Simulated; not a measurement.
Two states of EuInPt

```
CELL_PARAMETERS angstrom
7.63474 -0.06183 0.05877
-0.03693 4.47605 0.05281
0.06706 0.10089 8.47924
ATOMIC_POSITIONS crystal
Pt 0.17341 0.24510 0.07411
Pt 0.33377 0.70705 0.54846
Pt 0.64816 0.21678 0.44415
In 0.84283 0.77618 0.93189
In 0.23008 0.26293 0.40637
In 0.21174 0.77401 0.86173
In 0.77574 0.27231 0.12329
Pt 0.72689 0.76023 0.61762
Eu 0.05756 0.30740 0.68802
Eu 0.47456 0.75024 0.18888
Eu 0.53939 0.26921 0.79789
Eu 0.98612 0.71808 0.30488
```

Method: PBE; PAW, plane waves to 420 eV, 3×4×2 (shifted by 0, 0.5, 0 steps) mesh, fermi-dirac occupations (width 0.0134 eV), atoms fixed.

State A: Eu9 up, Eu10 up, Eu11 up, Eu12 up (collinear spin). State B: Eu9 up, Eu10 up, Eu11 down, Eu12 down (collinear spin).

Task: Which state is lower, and how do they differ?

Result: State A is lower by 2.3 meV an atom at zero smearing. So small a gap isn't resolved on this mesh where a state is a metal.

```
state  free energy (meV/atom)  largest moment in a small sphere (μB)  net moment (μB/cell)  gap on mesh (eV)  pressure (GPa)  largest force (eV/Å)
    A                     0.0                                   6.76                 28.29             metal             2.7                  4.59
    B                     2.2                                   6.71                  0.26             metal             2.7                  4.55
```

Origin: a cell with a point defect, so it need not be a known compound. Caveats: the k mesh is coarse if the cell is a metal; atoms or cell far from equilibrium; f shells without a U or exact exchange are poorly placed.

Of two timed runs behind this (inputs of 12 atoms), the shorter needed 51 s of wall time and the longer 59 s, on 2 threads (processor not recorded). The program was a development build.
